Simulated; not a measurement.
The calculation used DFT PBE, scalar-relativistic, plane waves, PAW. Cutoff 420 eV, Γ-centred meshes of about 0.25 Å⁻¹ or finer for metals and 0.3 Å⁻¹ for insulators (2π included), Gaussian smearing. No spin polarisation.

These are static total energies at zero pressure.

Compare these two cells of Zr3ZnN3, each relaxed at this level.

A.

```cif
data_structure
_symmetry_space_group_name_H-M 'R3m:H'
_symmetry_Int_Tables_number 160
_cell_length_a 3.2301
_cell_length_b 3.2301
_cell_length_c 30.5714
_cell_angle_alpha 90.000
_cell_angle_beta 90.000
_cell_angle_gamma 120.000
_cell_volume 276.24
loop_
_atom_site_label
_atom_site_type_symbol
_atom_site_symmetry_multiplicity
_atom_site_Wyckoff_symbol
_atom_site_fract_x
_atom_site_fract_y
_atom_site_fract_z
_atom_site_occupancy
Zr1 Zr 3 a 0.00000 0.00000 0.25319 1
Zr2 Zr 3 a 0.66667 0.33333 0.07942 1
Zr3 Zr 3 a 0.33333 0.66667 0.16489 1
Zn1 Zn 3 a 0.00000 0.00000 0.00297 1
N1 N 3 a 0.66667 0.33333 0.20945 1
N2 N 3 a 0.33333 0.66667 0.29337 1
N3 N 3 a 0.00000 0.00000 0.12171 1
```

B.

```cif
data_structure
_symmetry_space_group_name_H-M 'P4/mmm'
_symmetry_Int_Tables_number 123
_cell_length_a 3.1990
_cell_length_b 3.1990
_cell_length_c 8.9107
_cell_angle_alpha 90.000
_cell_angle_beta 90.000
_cell_angle_gamma 90.000
_cell_volume 91.19
loop_
_atom_site_label
_atom_site_type_symbol
_atom_site_symmetry_multiplicity
_atom_site_Wyckoff_symbol
_atom_site_fract_x
_atom_site_fract_y
_atom_site_fract_z
_atom_site_occupancy
Zr1 Zr 1 b 0.00000 0.00000 0.50000 1
Zr2 Zr 2 h 0.50000 0.50000 0.77516 1
Zn1 Zn 1 a 0.00000 0.00000 0.00000 1
N1 N 2 g 0.00000 0.00000 0.74709 1
N2 N 1 d 0.50000 0.50000 0.50000 1
```

**Question.** Which is lower in energy, and by how much?

**Answer.** B is lower, by 63 meV/atom. A has space group R3m (No. 160), 13.2 Å³/atom and no gap on its mesh; B has space group P4/mmm (No. 123), 13.0 Å³/atom and no gap. Counting N atoms around Zn and Zr (those within 1.25 times the shortest such distance or 1.15 times the sum of covalent radii; the shortest distance is added where it is long for a bond; a slash parts the counts of unlike sites), A has Zr 3/6, Zn 3 from 2.3 Å and B has Zr 5/6, Zn 2. In A, Zr on its first site is surrounded by 6 N at 2.23–2.29 Å and 3 Zn at 3.15 Å; Zn has 3 N at 2.28 Å and 6 Zr at 2.99–3.15 Å; N on its first site is surrounded by 6 Zr at 2.29–2.31 Å; 4 more sites not described. In B, Zr on a site of symmetry 4/mmm has 6 N at 2.20–2.26 Å and 12 Zr at 3.20–3.34 Å; Zn is surrounded by 2 N at 2.25 Å and 8 Zr at 3.02 Å; N on a site of symmetry 4mm is surrounded by 5 Zr at 2.20–2.28 Å and 1 Zn at 2.25 Å; 2 more sites not described. Both come from trial cells of a structure search.

Trial moments fell under 0.15 μB along the way in R3m and P4/mmm; another start might hold them. B has imaginary phonons (to 32i cm⁻¹ on its k mesh, which matters in a metal), so it may be a saddle point. A kick in its own cell came back all the same. Other cells relaxed within their symmetry can be saddle points.

Wall time of the runs, where recorded: PBE single point (2 runs, 7 atoms), 17 to 54 s each on one thread; PBE cell relaxation (2 runs, 7 atoms), 2.6 to 7 min each on one thread; PBE phonon run, 10 min on 3 threads. They ran on AMD EPYC 7R43 (Zen 3). Launch command of the longest: `dft run input.yaml --threads 3 --pin off --max-ram 7680MiB --backend cpu --events-out ev --progress --plain --runs-dir out`. Each time covers all that its run computed. The hosts were shared, so the times are rough. The program was a development build.
